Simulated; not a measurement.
**Cd₃HgSe₄: stable or not**

The cell was found from a structure generator's guess, not taken from experiment.

Method: DFT PBE, scalar-relativistic, plane waves, PAW. Settings of the last relaxation (8-atom cell): 420 eV, 8×8×4 k points, Gaussian smearing of 0.01 eV, no spin polarisation.

```
CELL_PARAMETERS angstrom
4.39774 0.00000 0.00000
0.00000 4.39774 0.00000
0.00000 0.00000 12.39272
ATOMIC_POSITIONS crystal
Cd 0.00000 0.00000 0.75139
Cd 0.50000 0.50000 0.00000
Cd 0.00000 0.00000 0.24861
Hg 0.50000 0.50000 0.50000
Se 0.50000 0.00000 0.87570
Se 0.00000 0.50000 0.12430
Se 0.50000 0.00000 0.37265
Se 0.00000 0.50000 0.62735
```

Formation energies are uncorrected and refer to the elements' standard structures at the same level. The references include crystalline Hg.

Question: These tests were run: energy against the elements; phonons on a 2×2×1 q mesh. What do they show?

Answer:

```csv
test,result
energy against the elements,−0.527 eV/atom
phonons on a 2×2×1 q mesh,"no imaginary mode on the mesh, but the interpolation dips to 19i cm⁻¹ between its points"
```

It fails none of these tests outright. Whether a mixture of other phases lies lower isn't tested here. Undecided within the accuracy: phonons on a 2×2×1 q mesh.

Spin–orbit coupling, which can matter for Hg, is left out. The reference form of Se is held partly by dispersion forces, which this level lacks. The run for the phonons used an 8×8×4 k mesh.

Wall-clock times, where recorded: PBE single point (8 atoms), 4.1 s; PBE cell relaxation (8 atoms), 37 s; PBE phonon run, 38 min. They ran on 4 threads of Intel Xeon Platinum 8259CL (Skylake/Cascade Lake). Launch command: `dft run input.yaml --threads 4 --pin off --max-ram 8192MiB --backend cpu --events-out ev --progress --plain --runs-dir out`. Each time covers all that its run computed. The hosts were shared, so the times are rough. The program was a development build.
